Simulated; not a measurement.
Theory: DFT PBE, scalar-relativistic, plane waves, PAW, and for the lanthanide a 4f-in-core norm-conserving potential. All cells share a 630 eV cutoff and Γ-centred k meshes spaced at most about 0.3 Å⁻¹ (about 0.25 or finer for metals, 2π included). No spin polarisation.

Temperature and zero-point effects are left out.

Compare these two cells of DyC3, each relaxed at this level.

1.

```
Dy C
1.0
     3.47427    0.00000    0.00000
     0.17255    3.80813    0.00000
     1.72945    1.62880    7.10138
Dy C
2 6
Direct
  0.47108 0.63602 0.77116
  0.52892 0.36398 0.22884
  0.99633 0.12970 0.73543
  0.00367 0.87030 0.26456
  0.95642 0.14702 0.92786
  0.92872 0.58467 0.42498
  0.04358 0.85298 0.07214
  0.07128 0.41533 0.57502
```

2.

```
Dy C
1.0
     3.77474    0.00000    0.00000
    -1.74278    3.39967    0.00000
    -0.52738   -0.79346    3.79634
Dy C
1 3
Direct
  0.00000 0.50000 0.50000
  0.52419 0.68801 0.11499
  0.47581 0.31199 0.88501
  0.50000 0.00000 0.00000
```

Question: Which would you expect to be lower, and how large is the difference?

Answer: Cell 1 is lower, by 73 meV/atom. Cell 1 has space group P-1 (No. 2), 11.7 Å³/atom and no gap on its mesh; cell 2 has space group P-1 (No. 2), 12.2 Å³/atom and no gap. Counting C atoms around Dy (those within 1.25 times the shortest such distance or 1.15 times the sum of covalent radii, 1.27 where that leaves under three), cell 1 has Dy 11 and cell 2 has Dy 10. Cell 1 and cell 2 both hold C–C chains. The denser one is the lower, and pressure would at first widen the difference. Even the lower one lies +0.14 eV/atom against the reference forms of the elements (uncorrected), so neither is stable at this level. Origin: cell 1, invented, then shaken at random and relaxed again; cell 2, invented.

In P-1 at 12.2 Å³/atom an odd number of valence electrons (the lanthanide is held trivalent, its 4f shell in the core) allows no gap without spin; another valence of the lanthanide, a larger cell or a magnetic state could open one. Cells relaxed within their symmetry can be saddle points.

The lanthanide is trivalent by construction, without f bands, f moments or other valences.
